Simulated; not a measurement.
Steps from a short run of molecular dynamics on a 2×2×1 supercell (16 atoms) of AlP (wurtzite), relaxed with r2SCAN; forces from PBEsol in a PAW code, 3×3×2 mesh, Fermi-Dirac smearing of 0.052 eV, a Langevin thermostat at fixed volume, set at 600 K. Spin polarisation is off, nuclei are classical, and the run is far too short for thermal averages. The structure comes from a prototype and may be hypothetical.

Cell vectors in Å:
```
 7.7331  0.0000  0.0000
-3.8666  6.6971  0.0000
 0.0000  0.0000  6.3521
```

Question: At 2 fs the positions in Å are
```
Al  -0.016   2.227  -0.004
Al   1.923   1.107   3.177
P    0.000   2.232   2.379
P    1.933   1.123   5.570
Al  -1.914   5.599  -0.004
Al  -0.006   4.472   3.161
P   -1.927   5.582   2.385
P    0.008   4.470   5.552
Al   3.863   2.217   0.001
Al   5.801   1.119   3.169
P    3.853   2.229   2.386
P    5.806   1.107   5.561
Al   1.935   5.578   0.004
Al   3.859   4.457   3.177
P    1.934   5.586   2.386
P    3.884   4.468   5.566
```
What are the forces, and how far does the free energy (smearing included) lie above that of step 0, with the atoms on their sites?

Answer: 0.7 meV an atom; forces in eV/Å:
```
Al   0.127   0.128   0.043
Al   0.051   0.057   0.100
P   -0.027   0.038  -0.008
P   -0.097   0.029  -0.177
Al  -0.071  -0.147   0.065
Al   0.106  -0.065   0.131
P   -0.188  -0.052  -0.088
P   -0.030  -0.088  -0.023
Al   0.121   0.195   0.026
Al  -0.059   0.036   0.089
P    0.061  -0.041  -0.026
P   -0.135   0.005  -0.113
Al   0.113  -0.064  -0.011
Al   0.093   0.074   0.060
P   -0.003  -0.043  -0.051
P   -0.061  -0.063  -0.016
```

Question: At 10 fs the positions in Å are
```
Al  -0.069   2.208  -0.032
Al   1.882   1.067   3.184
P   -0.017   2.226   2.365
P    1.920   1.153   5.621
Al  -1.855   5.666  -0.015
Al  -0.015   4.502   3.107
P   -1.913   5.589   2.404
P    0.035   4.488   5.535
Al   3.842   2.157  -0.007
Al   5.793   1.124   3.136
P    3.791   2.210   2.424
P    5.832   1.066   5.570
Al   1.932   5.563   0.024
Al   3.837   4.431   3.173
P    1.930   5.607   2.416
P    3.959   4.474   5.604
```
What are the forces, and how far does the free energy (smearing included) lie above that of step 0, with the atoms on their sites?

Answer: 18.0 meV an atom; forces in eV/Å:
```
Al   0.495   0.651   0.392
Al   0.038   0.401   0.459
P    0.012   0.222  -0.040
P   -0.433   0.050  -0.893
Al  -0.204  -0.727   0.347
Al   0.308  -0.444   0.609
P   -0.685  -0.301  -0.484
P   -0.222  -0.345  -0.152
Al   0.759   0.872   0.344
Al  -0.251   0.238   0.465
P    0.348  -0.129  -0.404
P   -0.752   0.020  -0.498
Al   0.638  -0.291  -0.008
Al   0.319   0.272   0.423
P    0.104  -0.237  -0.377
P   -0.475  -0.254  -0.183
```

Question: At 12 fs the positions in Å are
```
Al  -0.080   2.204  -0.039
Al   1.873   1.059   3.190
P   -0.024   2.223   2.362
P    1.914   1.160   5.630
Al  -1.844   5.681  -0.016
Al  -0.016   4.507   3.095
P   -1.911   5.591   2.410
P    0.042   4.490   5.531
Al   3.837   2.144  -0.008
Al   5.791   1.128   3.129
P    3.776   2.207   2.436
P    5.836   1.057   5.569
Al   1.931   5.558   0.027
Al   3.827   4.422   3.171
P    1.931   5.613   2.425
P    3.977   4.474   5.613
```
What are the forces, and how far does the free energy (smearing included) lie above that of step 0, with the atoms on their sites?

Answer: 24.7 meV an atom; forces in eV/Å:
```
Al   0.539   0.767   0.473
Al   0.006   0.465   0.491
P    0.073   0.276  -0.051
P   -0.467   0.055  -1.002
Al  -0.202  -0.868   0.402
Al   0.345  -0.512   0.697
P   -0.794  -0.361  -0.562
P   -0.297  -0.380  -0.169
Al   0.893   1.005   0.412
Al  -0.314   0.264   0.551
P    0.408  -0.190  -0.519
P   -0.879   0.012  -0.548
Al   0.759  -0.312   0.021
Al   0.418   0.372   0.521
P    0.091  -0.292  -0.485
P   -0.579  -0.301  -0.232
```

Question: At 14 fs the positions in Å are
```
Al  -0.091   2.199  -0.046
Al   1.865   1.051   3.196
P   -0.031   2.220   2.359
P    1.906   1.166   5.638
Al  -1.836   5.692  -0.018
Al  -0.016   4.509   3.079
P   -1.910   5.592   2.416
P    0.049   4.490   5.527
Al   3.836   2.131  -0.011
Al   5.789   1.133   3.121
P    3.763   2.203   2.446
P    5.837   1.048   5.570
Al   1.932   5.550   0.028
Al   3.818   4.413   3.170
P    1.932   5.621   2.436
P    3.991   4.474   5.621
```
What are the forces, and how far does the free energy (smearing included) lie above that of step 0, with the atoms on their sites?

Answer: 31.4 meV an atom; forces in eV/Å:
```
Al   0.579   0.875   0.549
Al  -0.022   0.541   0.514
P    0.154   0.315  -0.077
P   -0.461   0.056  -1.076
Al  -0.179  -0.971   0.457
Al   0.382  -0.552   0.800
P   -0.886  -0.426  -0.650
P   -0.376  -0.407  -0.195
Al   0.945   1.118   0.482
Al  -0.380   0.286   0.647
P    0.446  -0.237  -0.625
P   -0.961  -0.020  -0.612
Al   0.844  -0.309   0.073
Al   0.502   0.458   0.600
P    0.079  -0.367  -0.607
P   -0.664  -0.359  -0.278
```

Question: At 16 fs the positions in Å are
```
Al  -0.100   2.194  -0.052
Al   1.858   1.041   3.201
P   -0.038   2.218   2.356
P    1.898   1.169   5.645
Al  -1.827   5.700  -0.019
Al  -0.018   4.508   3.062
P   -1.908   5.593   2.421
P    0.054   4.491   5.524
Al   3.837   2.117  -0.013
Al   5.788   1.136   3.114
P    3.752   2.199   2.454
P    5.836   1.039   5.568
Al   1.933   5.541   0.028
Al   3.810   4.406   3.169
P    1.935   5.631   2.444
P    4.005   4.473   5.628
```
What are the forces, and how far does the free energy (smearing included) lie above that of step 0, with the atoms on their sites?

Answer: 38.3 meV an atom; forces in eV/Å:
```
Al   0.602   0.968   0.604
Al  -0.042   0.635   0.544
P    0.235   0.324  -0.103
P   -0.448   0.072  -1.143
Al  -0.183  -1.057   0.497
Al   0.459  -0.562   0.912
P   -0.991  -0.487  -0.731
P   -0.430  -0.455  -0.241
Al   0.966   1.221   0.534
Al  -0.454   0.350   0.731
P    0.476  -0.273  -0.706
P   -1.002  -0.048  -0.649
Al   0.923  -0.299   0.120
Al   0.573   0.520   0.665
P    0.051  -0.499  -0.717
P   -0.736  -0.410  -0.316
```

Question: At 18 fs the positions in Å are
```
Al  -0.113   2.189  -0.058
Al   1.849   1.035   3.207
P   -0.045   2.217   2.355
P    1.891   1.173   5.649
Al  -1.816   5.710  -0.020
Al  -0.017   4.505   3.045
P   -1.905   5.596   2.424
P    0.061   4.493   5.523
Al   3.839   2.105  -0.016
Al   5.787   1.138   3.106
P    3.742   2.195   2.462
P    5.834   1.031   5.564
Al   1.935   5.533   0.029
Al   3.801   4.403   3.168
P    1.935   5.642   2.451
P    4.019   4.469   5.632
```
What are the forces, and how far does the free energy (smearing included) lie above that of step 0, with the atoms on their sites?

Answer: 44.8 meV an atom; forces in eV/Å:
```
Al   0.658   1.058   0.661
Al  -0.032   0.703   0.551
P    0.310   0.321  -0.160
P   -0.428   0.096  -1.166
Al  -0.213  -1.136   0.523
Al   0.481  -0.527   1.017
P   -1.067  -0.559  -0.782
P   -0.499  -0.517  -0.300
Al   0.941   1.293   0.578
Al  -0.537   0.421   0.819
P    0.490  -0.272  -0.774
P   -1.032  -0.099  -0.678
Al   1.020  -0.276   0.150
Al   0.658   0.542   0.695
P    0.038  -0.634  -0.808
P   -0.790  -0.414  -0.325
```

Timing: the PBEsol dynamics run behind this (16 atoms in its input) took 48 s of wall time on 4 threads of Arm Neoverse V2, with a peak memory of 0.72 GiB. Command: `dft run input.yaml --threads 4 --pin off --max-ram 3686MiB --backend cpu --events-out ev --progress --plain --runs-dir out`. The host was shared with other jobs. The program was a development build.
